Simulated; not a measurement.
# Notes on AlSn3

```
CELL_PARAMETERS angstrom
3.03881 -5.42397 0.00000
0.00000 3.56324 -5.09481
3.32121 5.42397 0.00000
ATOMIC_POSITIONS crystal
Al 0.23700 0.76300 0.71100
Al 0.76300 0.23700 0.28900
Sn 0.43000 0.00000 0.00000
Sn 0.00000 0.43000 0.00000
Sn 0.57000 0.57000 0.00000
Sn 0.07000 0.50000 0.50000
Sn 0.50000 0.07000 0.50000
Sn 0.93000 0.93000 0.50000
```

Level: r2SCAN, no spin polarisation; 500 eV; 5×5×5 Γ-centred mesh; gaussian occupations (width 0.041 eV); the program, fixed geometry.

**Question.** Is it stable against the elements?

**Answer.** 2.13 eV an atom against the elements' usual phases (free molecules for gases, crystals otherwise, with no correction for O₂ or N₂), so at this geometry it isn't bound against them. Relaxing would lower it.

**Question.** Is there a gap?

**Answer.** It is a metal, with about 3.8 states/eV a cell as the mean within 0.25 eV of the Fermi level, mostly Sn p (76 %).

**Question.** Is the cell too large or too small?

**Answer.** The pressure is 48.3 GPa (compression positive), so with the atoms held at these fractions the cell would first expand; the forces are large, so a full relaxation may end otherwise. The principal stresses 44.8, 50.0, 50.0 GPa differ, so its shape would change too.

**Question.** Which element gives electrons and which takes them?

**Answer.** Bader charges in e: Al +2.01, Sn -0.84 to -0.49. In the mean Al gives up most and Sn takes most.

Origin: a known structure type with other elements, at an estimated volume, so it need not be a known compound. Caveats: atoms or cell far from equilibrium.

Cost: the run behind this (8 atoms in its input) took 92 s of wall time on one thread (processor not recorded). The program was a development build.
